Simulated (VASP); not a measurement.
# InP in VASP: one cell, several levels of theory

What does VASP give for InP (zincblende), strained and with displaced atoms, the cell held fixed? Runs: PBE, r2SCAN. The results are then set beside those of the unnamed code for the same cell.

Program: VASP 6.6.1. PAW datasets, plane waves. No spin polarisation and no zero-point or thermal motion.

## Step 1: The structure to begin with

The symmetry is P1 (No. 1, triclinic); conventional cell a = 3.985 Å, b = 4.143 Å, c = 4.172 Å, α = 91.8°, β = 116.6°, γ = 116.9°, 26.28 Å³ an atom. In has 4 P at 2.43–2.70 Å; P has 4 In at 2.43–2.70 Å.

The structure in full:

```cif
data_structure
_symmetry_space_group_name_H-M 'P 1'
_symmetry_Int_Tables_number 1
_cell_length_a 4.1429
_cell_length_b 3.9848
_cell_length_c 4.2903
_cell_angle_alpha 60.421
_cell_angle_beta 63.275
_cell_angle_gamma 63.132
_cell_volume 52.55
loop_
_atom_site_label
_atom_site_type_symbol
_atom_site_fract_x
_atom_site_fract_y
_atom_site_fract_z
_atom_site_occupancy
In1 In 0.98060 0.00600 0.97120 1
P1 P 0.26180 0.28040 0.22990 1
```

## Step 2: PBE

Input file INCAR:

```
ENCUT = 520.000000
SIGMA = 0.020000
EDIFF = 1.00e-07
GGA = PE
PREC = Accurate
IBRION = -1
ISIF = 2
ISMEAR = -1
NBANDS = 16
NELM = 120
NSW = 0
LASPH = .TRUE.
LCHARG = .FALSE.
LWAVE = .FALSE.
LREAL = .FALSE.
```

Input file KPOINTS:

```
KPOINTS created by Atomic Simulation Environment
0
Gamma
6 6 6
0 0 0
```

Input file POSCAR:

```
In P
 1.0000000000000000
    -0.1442000000000000    2.9746999999999999    2.8799999999999999
     2.8988000000000000    0.0015000000000000    2.7342000000000000
     3.0661000000000000    2.9963000000000002   -0.1659000000000000
 In  P
   1   1
Cartesian
  2.8537865999999998  5.8270063800000003  2.6794111199999997
  1.4799683500000000  1.4680464300000000  1.4825132699999999
```

The run uses the recommended PBE PAW datasets (18 valence electrons a neutral cell).

OSZICAR:

```text
N       E                     dE             d eps       ncg     rms          rms(c)
DAV:   1     0.109651331773E+03    0.10965E+03   -0.82483E+03  3584   0.128E+03
DAV:   2    -0.919230742993E+00   -0.11057E+03   -0.10585E+03  3992   0.296E+02
DAV:   3    -0.842420216650E+01   -0.75050E+01   -0.74568E+01  4616   0.755E+01
DAV:   4    -0.862142196002E+01   -0.19722E+00   -0.19715E+00  4568   0.132E+01
DAV:   5    -0.863098553047E+01   -0.95636E-02   -0.95634E-02  5488   0.253E+00    0.541E+00
DAV:   6    -0.821509790315E+01    0.41589E+00   -0.68333E-01  5712   0.129E+01    0.323E+00
DAV:   7    -0.818867138516E+01    0.26427E-01   -0.16706E-01  5104   0.306E+00    0.123E+00
DAV:   8    -0.818892168645E+01   -0.25030E-03   -0.15366E-02  4424   0.137E+00    0.346E-01
DAV:   9    -0.818956196718E+01   -0.64028E-03   -0.14990E-03  4576   0.386E-01    0.152E-01
DAV:  10    -0.818968094722E+01   -0.11898E-03   -0.23130E-04  5632   0.172E-01    0.995E-02
DAV:  11    -0.818975437286E+01   -0.73426E-04   -0.74965E-05  4392   0.669E-02    0.134E-02
DAV:  12    -0.818975826519E+01   -0.38923E-05   -0.11302E-05  4736   0.407E-02    0.109E-02
DAV:  13    -0.818975952046E+01   -0.12553E-05   -0.26796E-06  4464   0.881E-03    0.597E-03
DAV:  14    -0.818975960206E+01   -0.81604E-07   -0.26860E-07  4824   0.356E-03
   1 F= -.81897596E+01 E0= -.81897501E+01  d E =-.190151E-04
```

OUTCAR, selected sections:

```text
k-points           NKPTS =    112   k-points in BZ     NKDIM =    112   number of bands    NBANDS=     16

   NELECT =      18.0000    total number of electrons

   dimension x,y,z NGX =    32 NGY =   30 NGZ =   32
   dimension x,y,z NGXF=    64 NGYF=   60 NGZF=   64

  energy-cutoff  :      520.00
  volume of cell :       52.55
      direct lattice vectors                 reciprocal lattice vectors
    -0.144200000  2.974700000  2.880000000    -0.155899565  0.168677719  0.165192247
     2.898800000  0.001500000  2.734200000     0.173598719 -0.167577912  0.181780192
     3.066100000  2.996300000 -0.165900000     0.154688795  0.166367105 -0.164092397

 k-points in reciprocal lattice and weights: KPOINTS created by Atomic Simulation Env
   0.00000000  0.00000000  0.00000000       0.005
   0.16666667 -0.00000000  0.00000000       0.009
   0.33333333 -0.00000000  0.00000000       0.009
   0.50000000 -0.00000000 -0.00000000       0.005
  -0.00000000  0.16666667  0.00000000       0.009
   0.16666667  0.16666667  0.00000000       0.009
   0.33333333  0.16666667 -0.00000000       0.009
   0.50000000  0.16666667 -0.00000000       0.009
[... 104 more k-points ...]

 E-fermi :   5.1506

 k-point     1 :       0.0000    0.0000    0.0000
  band No.  band energies     occupation
      1      -9.4834      2.00000
      2      -9.4261      2.00000
      3      -9.4086      2.00000
      4      -9.3026      2.00000
      5      -9.2947      2.00000
      6      -6.4625      2.00000
      7       4.3169      2.00000
      8       4.5435      2.00000
      9       5.0272      1.99584
     10       5.2469      0.01610
     11       8.3267      0.00000
     12       9.0965      0.00000
     13       9.5796      0.00000
     14      13.1126      0.00000
     15      13.7456      0.00000
     16      14.4178      0.00000

 k-point     2 :       0.1667   -0.0000    0.0000
  band No.  band energies     occupation
      1      -9.4926      2.00000
      2      -9.4194      2.00000
      3      -9.4026      2.00000
      4      -9.3048      2.00000
      5      -9.2919      2.00000
      6      -6.1961      2.00000
      7       2.2040      2.00000
      8       4.3280      2.00000
      9       4.9119      1.99999
     10       6.4362      0.00000
     11       8.8052      0.00000
     12       9.2371      0.00000
     13      10.0253      0.00000
     14      13.0851      0.00000
     15      13.6489      0.00000
     16      14.1888      0.00000

 k-point     3 :       0.3333   -0.0000    0.0000
  band No.  band energies     occupation
      1      -9.5183      2.00000
      2      -9.4017      2.00000
      3      -9.3935      2.00000
      4      -9.3063      2.00000
      5      -9.2824      2.00000
      6      -5.5090      2.00000
      7       0.0053      2.00000
      8       3.9402      2.00000
      9       4.5073      2.00000
     10       6.6262      0.00000
     11       9.1235      0.00000
     12      10.5038      0.00000
     13      10.7606      0.00000
     14      13.2566      0.00000
     15      13.7405      0.00000
     16      14.3993      0.00000

 k-point     4 :       0.5000   -0.0000   -0.0000
  band No.  band energies     occupation
      1      -9.5324      2.00000
      2      -9.3943      2.00000
      3      -9.3899      2.00000
      4      -9.3050      2.00000
      5      -9.2756      2.00000
      6      -5.0077      2.00000
      7      -1.0306      2.00000
      8       3.7808      2.00000
      9       4.3351      2.00000
     10       6.5252      0.00000
     11       9.1057      0.00000
     12      10.6816      0.00000
     13      11.6282      0.00000
     14      13.9168      0.00000
     15      14.2586      0.00000
     16      15.5445      0.00000

 k-point     5 :      -0.0000    0.1667    0.0000
  band No.  band energies     occupation
      1      -9.5100      2.00000
      2      -9.4078      2.00000
      3      -9.3922      2.00000
      4      -9.3051      2.00000
      5      -9.2961      2.00000
      6      -6.1422      2.00000
      7       2.5071      2.00000
      8       4.0786      2.00000
      9       4.7415      2.00000
     10       6.1710      0.00000
     11       8.9235      0.00000
     12       9.1304      0.00000
     13       9.8877      0.00000
     14      12.8226      0.00000
     15      13.3885      0.00000
     16      14.0821      0.00000

[... the tables of k-points 6 to 112 left out ...]

  Total       -0.0019598      0.4330128      0.5099407     -1.3166961     -0.7349932      1.4530133
  in kB       -0.0597496     13.2016275     15.5469917    -40.1432256    -22.4083596     44.2992446
  external PRESSURE =       9.5629565 kB  Pullay stress =       0.0000000 kB

 POSITION                                       TOTAL-FORCE (eV/Angst)
 -----------------------------------------------------------------------------------
      2.85379      5.82701      2.67941         0.662093     -0.186853      1.104407
      1.47997      1.46805      1.48251        -0.662093      0.186853     -1.104407
 -----------------------------------------------------------------------------------
    total drift:                               -0.000299     -0.000299     -0.000084

  FREE ENERGIE OF THE ION-ELECTRON SYSTEM (eV)
  ---------------------------------------------------
  free  energy   TOTEN  =        -8.1897596021 eV

  energy  without entropy=       -8.1897405870  energy(sigma->0) =       -8.18975009
```

Gap with PBE: 0.21 eV, valence top at (0.00, 0.00, 0.17), conduction bottom at Γ among the points of the k mesh. Least direct gap: 0.22 eV. Pressure: 0.96 GPa, and the largest force is 1.301 eV/Å, on atom 1 (In).

## Step 3: r2SCAN at this geometry

Changes to INCAR since step 2:

```diff
@@ -3,3 +3,4 @@
 EDIFF = 1.00e-07
-GGA = PE
+ALGO = Normal
+METAGGA = R2SCAN
 PREC = Accurate
```

KPOINTS is that of step 2.

POSCAR is that of step 2.

OSZICAR:

```text
N       E                     dE             d eps       ncg     rms          rms(c)
DAV:   1     0.853310453725E+02    0.85331E+02   -0.84140E+03  3584   0.131E+03
DAV:   2    -0.278233227914E+02   -0.11315E+03   -0.10834E+03  3984   0.303E+02
DAV:   3    -0.354902011502E+02   -0.76669E+01   -0.76179E+01  4640   0.777E+01
DAV:   4    -0.356985867097E+02   -0.20839E+00   -0.20831E+00  4696   0.135E+01
DAV:   5    -0.357085064680E+02   -0.99198E-02   -0.99195E-02  5392   0.248E+00    0.711E+00
DAV:   6    -0.320716100143E+02    0.36369E+01   -0.16923E+00  4584   0.283E+01    0.379E+00
DAV:   7    -0.320555288485E+02    0.16081E-01   -0.28805E-01  4656   0.403E+00    0.233E+00
DAV:   8    -0.320649957326E+02   -0.94669E-02   -0.17695E-02  4888   0.125E+00    0.106E+00
DAV:   9    -0.320667302659E+02   -0.17345E-02   -0.25926E-03  4408   0.401E-01    0.148E-01
DAV:  10    -0.320667282521E+02    0.20138E-05   -0.34244E-04  4832   0.212E-01    0.155E-01
DAV:  11    -0.320667604353E+02   -0.32183E-04   -0.53038E-05  4312   0.881E-02    0.519E-02
DAV:  12    -0.320667595745E+02    0.86083E-06   -0.19470E-05  4712   0.526E-02    0.231E-02
DAV:  13    -0.320667596693E+02   -0.94813E-07   -0.22079E-06  4864   0.122E-02    0.730E-03
DAV:  14    -0.320667599175E+02   -0.24822E-06   -0.47762E-07  4584   0.776E-03    0.490E-03
DAV:  15    -0.320667598494E+02    0.68162E-07   -0.37759E-08  2656   0.243E-03
   1 F= -.32066760E+02 E0= -.32066757E+02  d E =-.564324E-05
```

OUTCAR, selected sections:

```text
k-points           NKPTS =    112   k-points in BZ     NKDIM =    112   number of bands    NBANDS=     16

   NELECT =      18.0000    total number of electrons

   dimension x,y,z NGX =    32 NGY =   30 NGZ =   32
   dimension x,y,z NGXF=    64 NGYF=   60 NGZF=   64

  energy-cutoff  :      520.00
  volume of cell :       52.55
      direct lattice vectors                 reciprocal lattice vectors
    -0.144200000  2.974700000  2.880000000    -0.155899565  0.168677719  0.165192247
     2.898800000  0.001500000  2.734200000     0.173598719 -0.167577912  0.181780192
     3.066100000  2.996300000 -0.165900000     0.154688795  0.166367105 -0.164092397

 k-points in reciprocal lattice and weights: KPOINTS created by Atomic Simulation Env
   0.00000000  0.00000000  0.00000000       0.005
   0.16666667 -0.00000000  0.00000000       0.009
   0.33333333 -0.00000000  0.00000000       0.009
   0.50000000 -0.00000000 -0.00000000       0.005
  -0.00000000  0.16666667  0.00000000       0.009
   0.16666667  0.16666667  0.00000000       0.009
   0.33333333  0.16666667 -0.00000000       0.009
   0.50000000  0.16666667 -0.00000000       0.009
[... 104 more k-points ...]

 E-fermi :   5.1680

 k-point     1 :       0.0000    0.0000    0.0000
  band No.  band energies     occupation
      1     -10.1460      2.00000
      2     -10.0824      2.00000
      3     -10.0661      2.00000
      4      -9.9381      2.00000
      5      -9.9286      2.00000
      6      -7.1065      2.00000
      7       4.1215      2.00000
      8       4.3829      2.00000
      9       5.0450      1.99574
     10       5.2910      0.00426
     11       8.4803      0.00000
     12       9.2970      0.00000
     13       9.7762      0.00000
     14      13.4596      0.00000
     15      14.0330      0.00000
     16      14.7309      0.00000

 k-point     2 :       0.1667   -0.0000    0.0000
  band No.  band energies     occupation
      1     -10.1558      2.00000
      2     -10.0766      2.00000
      3     -10.0589      2.00000
      4      -9.9403      2.00000
      5      -9.9259      2.00000
      6      -6.8268      2.00000
      7       2.0286      2.00000
      8       4.1391      2.00000
      9       4.7515      2.00000
     10       6.6290      0.00000
     11       8.9740      0.00000
     12       9.4531      0.00000
     13      10.2390      0.00000
     14      13.3546      0.00000
     15      13.9313      0.00000
     16      14.5735      0.00000

 k-point     3 :       0.3333   -0.0000    0.0000
  band No.  band energies     occupation
      1     -10.1846      2.00000
      2     -10.0589      2.00000
      3     -10.0469      2.00000
      4      -9.9417      2.00000
      5      -9.9169      2.00000
      6      -6.1083      2.00000
      7      -0.2742      2.00000
      8       3.7346      2.00000
      9       4.3269      2.00000
     10       6.8267      0.00000
     11       9.3039      0.00000
     12      10.7445      0.00000
     13      11.0229      0.00000
     14      13.5546      0.00000
     15      14.0744      0.00000
     16      14.7544      0.00000

 k-point     4 :       0.5000   -0.0000   -0.0000
  band No.  band energies     occupation
      1     -10.2003      2.00000
      2     -10.0511      2.00000
      3     -10.0417      2.00000
      4      -9.9404      2.00000
      5      -9.9103      2.00000
      6      -5.5880      2.00000
      7      -1.3555      2.00000
      8       3.5671      2.00000
      9       4.1464      2.00000
     10       6.7188      0.00000
     11       9.2760      0.00000
     12      10.9019      0.00000
     13      11.9160      0.00000
     14      14.2769      0.00000
     15      14.6563      0.00000
     16      15.9828      0.00000

 k-point     5 :      -0.0000    0.1667    0.0000
  band No.  band energies     occupation
      1     -10.1759      2.00000
      2     -10.0624      2.00000
      3     -10.0490      2.00000
      4      -9.9406      2.00000
      5      -9.9298      2.00000
      6      -6.7701      2.00000
      7       2.3570      2.00000
      8       3.8779      2.00000
      9       4.5729      2.00000
     10       6.3233      0.00000
     11       9.1016      0.00000
     12       9.3208      0.00000
     13      10.1230      0.00000
     14      13.0867      0.00000
     15      13.6684      0.00000
     16      14.4222      0.00000

[... the tables of k-points 6 to 112 left out ...]

  Total       -0.6323041     -0.1923181     -0.0376437     -1.2867565     -0.7100965      1.5937004
  in kB      -19.2775889     -5.8633655     -1.1476747    -39.2304320    -21.6493120     48.5884896
  external PRESSURE =      -8.7628764 kB  Pullay stress =       0.0000000 kB

 POSITION                                       TOTAL-FORCE (eV/Angst)
 -----------------------------------------------------------------------------------
      2.85379      5.82701      2.67941         0.677900     -0.146944      1.119571
      1.47997      1.46805      1.48251        -0.677900      0.146944     -1.119571
 -----------------------------------------------------------------------------------
    total drift:                               -0.000381     -0.000558     -0.000103

  FREE ENERGIE OF THE ION-ELECTRON SYSTEM (eV)
  ---------------------------------------------------
  free  energy   TOTEN  =       -32.0667598494 eV

  energy  without entropy=      -32.0667542061  energy(sigma->0) =      -32.06675703
```

Gap with r2SCAN: 0.25 eV, direct (Γ) among the points of the k mesh. Pressure: -0.88 GPa, and the largest force is 1.317 eV/Å, on atom 1 (In).

## Step 4: What came out

```
 level  gap (eV)  pressure (GPa)  largest force (eV/Å)  unnamed: gap (eV)  unnamed: pressure (GPa)  unnamed: force (eV/Å)
   PBE     0.21*            0.96                 1.301              0.21                    1.01                 1.313
r2SCAN     0.25*           -0.88                 1.317              0.25                   -0.76                 1.328
```

A star marks a gap among the mesh's points alone.

The gap runs from 0.21 eV (PBE) to 0.25 eV (r2SCAN). Spin-orbit coupling is left out, though the cell holds In (Z = 49); in an element this heavy it can shift bands and gaps by tenths of an eV. At this one volume the pressure spans -0.9 GPa (r2SCAN) to 1.0 GPa (PBE): PBE wants the largest cell and r2SCAN the smallest. Forces up to 1.32 eV/Å (r2SCAN) show atoms off their equilibrium places at that level; the least is 1.301 eV/Å (PBE). Each program uses its own PAW datasets and cutoff.
